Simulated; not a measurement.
Method: DFT PBE, scalar-relativistic, plane waves, PAW. All cells share a 420 eV cutoff and Γ-centred k meshes spaced at most about 0.3 Å⁻¹ (about 0.25 or finer for metals, 2π included). No spin polarisation.

Each guess is relaxed in cell and atoms at zero pressure, on a coarse mesh first where it starts far from rest and then on a converged one. The steps can't lower the symmetry of the start, but it can rise. Energies are static (0 K, no zero-point motion).

Two unrelaxed guesses for La4HfO:

A.

```xyz
6
Lattice="4.5583 0.0000 0.0000 0.0000 4.5583 0.0000 0.0000 0.0000 6.4528" Properties=species:S:1:pos:R:3 pbc="T T T"
La    2.2791    0.0000    4.8168
La    0.0000    2.2791    1.6360
La    2.2791    0.0000    1.6360
La    0.0000    2.2791    4.8168
Hf    0.0000    0.0000    0.0000
O     2.2791    2.2791    3.2264
```

B.

```xyz
6
Lattice="3.5674 0.0000 0.0000 0.0000 3.5674 0.0000 0.0000 0.0000 12.4765" Properties=species:S:1:pos:R:3 pbc="T T T"
La    1.7837    1.7837    2.1252
La    0.0000    0.0000    8.1423
La    0.0000    0.0000    4.3342
La    1.7837    1.7837   10.3512
Hf    0.0000    0.0000    0.0000
O     1.7837    1.7837    6.2382
```

Question: Where do they end, and which end is lower?

Answer: B ends lower, by 0.36 eV/atom. A: P4/mmm at 22.3 Å³/atom → P4/mmm at 28.6 Å³/atom; B: P4/mmm at 26.5 Å³/atom → P4/mmm at 26.9 Å³/atom. Counting Hf or La atoms around O (for each partner element, those within 1.25 times its shortest distance or 1.15 times the sum of covalent radii, where it is the nearest in units of that sum or under 1.3), the end of A and the end of B both have O 8. End of A. Conventional cell: a = 4.934 Å, c = 7.058 Å. La has 2 O at 2.92 Å, 1 La at 3.14 Å, 2 Hf at 3.15 Å, 4 La at 3.49 Å and 1 La at 3.92 Å; Hf is surrounded by 8 La at 3.15 Å; around O lie 8 La at 2.92 Å. End of B. Conventional cell: a = 3.317 Å, c = 14.694 Å. La on its first site has 4 La at 3.32 Å, 4 Hf at 3.41 Å and 4 La at 4.06 Å; Hf has 4 Hf at 3.32 Å and 8 La at 3.41 Å; around O lie 8 La at 2.82 Å and 4 O at 3.32 Å; 1 more site not described.

Ends held by symmetry can be saddle points. Spin–orbit coupling, which can matter for Hf, is left out.
